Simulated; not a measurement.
# What a trial cell of VSn3 relaxes into

Theory: DFT PBE, scalar-relativistic, plane waves, PAW. Cutoff 420 eV, Γ-centred k mesh, Gaussian smearing, collinear spin, first started from parallel moments.

The start puts VSn3 on the BiF3 (D0_3) structure type (Fm-3m, No. 225), with V in place of Bi, Sn in place of F, at a guessed volume.

```yaml
crystal:
  lattice:
    - [0.00000, 3.71914, 3.71914]
    - [3.71914, 0.00000, 3.71914]
    - [3.71914, 3.71914, 0.00000]
  atoms:
    - { symbol: V, position: [0.00000, 0.00000, 0.00000] }
    - { symbol: Sn, position: [0.50000, 0.50000, 0.50000] }
    - { symbol: Sn, position: [0.25000, 0.25000, 0.25000] }
    - { symbol: Sn, position: [0.75000, 0.75000, 0.75000] }
```

Steps on the 12×12×12 mesh (4 atoms). 4 of 5 steps are shown, and the free energy counts from the last. Trial steps that were taken back and renewals of the plane-wave basis can be among the rows.

```tsv
step	ΔF (meV/atom)	V (Å³/atom)	P (GPa)
1	18.5	25.72	-3.36
2	1.0	23.64	1.11
3	-0.3	24.12	-0.14
5	0.0	24.07	-0.01
```

A final relaxation ran on a 12×12×12 mesh. The relaxed crystal, Fm-3m (No. 225):

```
V Sn
1.0
     0.00000    3.63770    3.63770
     3.63770    0.00000    3.63770
     3.63770    3.63770    0.00000
V Sn
1 3
Direct
  0.00000 0.00000 0.00000
  0.50000 0.50000 0.50000
  0.25000 0.25000 0.25000
  0.75000 0.75000 0.75000
```

```yaml
Volume_per_atom: 24.07 Å³
Density: 7.02 g/cm³
Energy_over_the_elements: 0.37 eV/atom
Gap_on_the_12×12×12_mesh: 0 eV (a metal)
Net_moment_per_atom: 0.86 μB
Largest_site_moment: 2.92 μB
```

Energies over the elements count from the elements' standard structures at the same level, with no empirical corrections.

The final run used a 12×12×12 mesh on its 4-atom cell and 0.10 eV smearing. The k mesh leaves about 4 meV/atom of noise in metals.

Symmetry constrained the relaxation, so the result can be a saddle point.

Cost: 3 runs of about 3.1 core-minutes in all, on Intel Xeon 6975P-C (Granite Rapids) (shared hosts).